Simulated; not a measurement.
All numbers below come from DFT PBE, scalar-relativistic, plane waves, PAW. All cells share a 420 eV cutoff and Γ-centred k meshes spaced at most about 0.3 Å⁻¹ (about 0.25 or finer for metals, 2π included). No spin polarisation.

Temperature and zero-point effects are left out.

Question: Order these relaxed structures of HfPb3 by energy, lowest first, with the energy over the lowest of them.
A. Space group Im-3m (No. 229), cubic, a = 6.263 Å. Hf is surrounded by 6 Pb at 3.13 Å; Pb has 2 Hf at 3.13 Å and 4 Pb at 3.13 Å.
B. Space group Fm-3m (No. 225), cubic, a = 7.688 Å. Hf has 8 Pb at 3.33 Å and 6 Pb at 3.84 Å; around Pb on a site of symmetry m-3m lie 8 Pb at 3.33 Å and 6 Hf at 3.84 Å; around Pb on a site of symmetry -43m lie 4 Hf at 3.33 Å, 4 Pb at 3.33 Å and 6 Pb at 3.84 Å.
C. Space group Pm-3m (No. 221), cubic, a = 4.796 Å. Hf has 12 Pb at 3.39 Å; Pb is surrounded by 4 Hf at 3.39 Å and 8 Pb at 3.39 Å.

Answer: C (0 meV/atom), B (102 meV/atom), A (156 meV/atom). Forms: C Cu3Au (L1_2) type, Pm-3m; B BiF3 (D0_3) type, Fm-3m; A Im-3m. Counting all near atoms (those within 1.25 times the shortest distance at each site; a plus sign parts nearer from farther groups): C has Hf 12, Pb 12; B has Hf 8+6, Pb 8+6; A has Hf 6, Pb 6. All come from invented guesses. Even the lowest of the cells shown lies +0.27 eV/atom against the elements.

These runs have no spin–orbit coupling, which can matter for Hf and Pb. Cells relaxed within their symmetry can be saddle points. Some types were kept out of the candidates beforehand, so the set may lack a known form.
